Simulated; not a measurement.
Band topology of CsCl with spin–orbit coupling, calculated with an electronic-structure code

Space group Fm-3m (No. 225), 2 atoms in the cell of the first input below: a = 4.964 Å, b = 4.964 Å, c = 4.964 Å, α = 60.00°, β = 60.00°, γ = 60.00°.

The cell was built from a prototype of a structure type listed for this compound, at its measured volume, taken without relaxation (pressure -0.7 GPa with this functional, without spin–orbit coupling). Functional: PBEsol.

Input:

```yaml
crystal:
  lattice:
    - [0.0, 3.5100013257, 3.5100013257]
    - [3.5100013257, 0.0, 3.5100013257]
    - [3.5100013257, 3.5100013257, 0.0]
  atoms:
    - { symbol: Cs, position: [0.5, 0.5, 0.5] }
    - { symbol: Cl, position: [0.0, 0.0, 0.0] }
basis:
  ecutwfc: 420
  ecutrho_ratio: 4
kpoints:
  mp_grid: { grid: [6, 6, 6] }
hamiltonian:
  xc: pbesol
scf:
  occupations: { method: gaussian, width: 0.05 }
output:
  forces: true
  stress: true
  eigenvalues: true
  populations: true
  topological_invariants: true
magnetization:
  noncollinear: true
  spin_orbit: true
```

```bash
dft run input.yaml --threads 4 --pin off --max-ram 9216MiB --backend cpu --events-out ev --progress --plain --runs-dir out
```

Time: 18 s on 4 threads of Arm Neoverse V2, with other jobs on the host, peak memory 0.75 GiB.

Without spin–orbit coupling the gap on a 8×8×8 mesh is 4.77 eV. With it, in a separate run (self-consistent on 6×6×6, bands on 12×12×12), a gap of 4.70 eV parts the filled from the empty bands (a gap on a mesh is an upper bound, as the edges may lie between its points, so gaps on unlike meshes don't measure the coupling's effect alone). The indices are those of the lowest 16 bands, and their direct separation from the next band is open.

Odd-parity bands among them at the eight time-reversal-invariant momenta (inversion centre at 0.000 0.000 0.000):

```tsv
k	odd bands
0.0 0.0 0.0	12
0.0 0.0 0.5	8
0.0 0.5 0.0	8
0.0 0.5 0.5	12
0.5 0.0 0.0	8
0.5 0.0 0.5	12
0.5 0.5 0.0	12
0.5 0.5 0.5	8
```

**Question.** What are the Z2 indices by the rule of Fu and Kane?

**Answer.** Each Kramers pair counts once, so δ = (−1)^(odd bands / 2): +, +, +, +, +, +, +, +. The product of all eight gives ν0, the products over the planes k_i = 1/2 the weak indices: (0;000). The Wilson-loop planes give (0;000).

**Question.** The cell is scaled in volume by 0.96 and 1.05 with the atoms carried along. Do the indices change?

**Answer.** No.

```csv
volume ratio,pressure with spin–orbit coupling (GPa),smallest direct separation sampled (eV),at k,separation,Z2
0.96,-0.2,4.852,0.00 0.00 0.00,open,(0;000)
1.00,-0.7,4.739,0.00 0.00 0.00,open,(0;000)
1.05,-1.1,4.609,0.00 0.00 0.00,open,(0;000)
```

Caveats: Kohn–Sham gaps are too small; Z2 indices don't see topology that rests on crystal symmetry, and an even number of inversions cancels.

CsCl in this rock-salt form is a topologically trivial ionic insulator, and the indices stay at (0;000) across the volumes sampled. The change from 12 to 8 odd bands between momenta is not a sign of band inversion. It follows from filled Cs 5s and 5p and Cl 3s and 3p shells: with the inversion centre on Cl, the Bloch phase at the Cs site reverses the parity of the Cs states at the zone-boundary points with 8 odd bands. The occupied bands thus have the parities of closed-shell ions.

The smallest sampled direct separation falls steadily on expansion, from 4.852 to 4.609 eV. This probably reflects a weaker Madelung potential, which binds the Cl 3p states less strongly, together with a lower kinetic energy of the diffuse, s-like conduction state at the zone centre. Spin–orbit splitting of the Cl 3p states is far too small to close such a gap. The result does not carry over automatically to the eight-coordinate caesium chloride structure, the stable form at ambient conditions.
